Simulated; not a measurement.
# SnS2: the cost of one run

The runs shown are made with an electronic-structure code. PAW datasets, plane waves. Computed, not measured; no magnetism was allowed, and the structure may never have been made.

## (1) The cell

The unstrained cell was relaxed with r2SCAN+rVV10; in each strained cell the atoms were relaxed again with r2SCAN+rVV10. Names of k-points are those of the unstrained zone, where strain can split equivalent points. First state: -0.3 % equal strain in all directions.

Space group R3m (No. 160), trigonal; conventional cell a = 3.567 Å, c = 18.181 Å, 22.26 Å³ an atom. Sn has 6 S at 2.61 Å; S has 3 Sn at 2.61 Å.

Structure file:

```cif
data_structure
_symmetry_space_group_name_H-M 'R3m:H'
_symmetry_Int_Tables_number 160
_cell_length_a 3.5669
_cell_length_b 3.5669
_cell_length_c 18.1814
_cell_angle_alpha 90.000
_cell_angle_beta 90.000
_cell_angle_gamma 120.000
_cell_volume 200.33
loop_
_atom_site_label
_atom_site_type_symbol
_atom_site_symmetry_multiplicity
_atom_site_Wyckoff_symbol
_atom_site_fract_x
_atom_site_fract_y
_atom_site_fract_z
_atom_site_occupancy
Sn1 Sn 3 a 0.00000 0.00000 0.00000 1
S1 S 3 a 0.33333 0.66667 0.24521 1
S2 S 3 a 0.66667 0.33333 0.08812 1
```

## (2) -0.3 % equal strain in all directions: PBE

Contents of input.yaml:

```yaml
crystal:
  lattice:
    - [1.7834569581, 1.0296793548, 6.0604672856]
    - [-1.7834569581, 1.0296793548, 6.0604672856]
    - [0.0, -2.0593587097, 6.0604672856]
  atoms:
    - { symbol: Sn, position: [-3.1307e-06, -3.1307e-06, -3.1307e-06] }
    - { symbol: S, position: [0.421461372, 0.421461372, 0.421461372] }
    - { symbol: S, position: [0.2452084254, 0.2452084254, 0.2452084254] }
kpoints:
  mp_grid: { grid: [8, 8, 8] }
  band_path:
    path:
      - [0.0, 0.0, 0.0]
      - [-0.5, -0.5, -0.5]
      - [-0.5, -0.1859108962, -0.8140891038]
      - [-0.1859108962, 0.1859108962, -0.5]
      - [0.0, 0.0, -0.5]
      - [0.0, 0.3429554481, -0.3429554481]
      - [-0.3429554481, 0.0, -0.6570445519]
      - [-0.5, 0.0, -0.5]
      - [0.0, 0.182292, -0.182292]
      - [0.208333, 0.208333, -0.325521]
    npoints: 1
hamiltonian:
  xc: pbe
scf:
  occupations: { method: fermi_dirac, width: 0.02 }
  n_extra_bands: 4
output:
  forces: true
  stress: true
  eigenvalues: true
```

Started as:

```console
$ dft run input.yaml --threads 4 --pin off --max-ram 3686MiB --backend cpu --events-out ev --progress --plain --runs-dir out
```

**Question.** How long does this run take on 4 threads of Arm Neoverse V1, shared host, and how much memory does it need?

About 2.7 s, with a peak of 0.41 GiB.
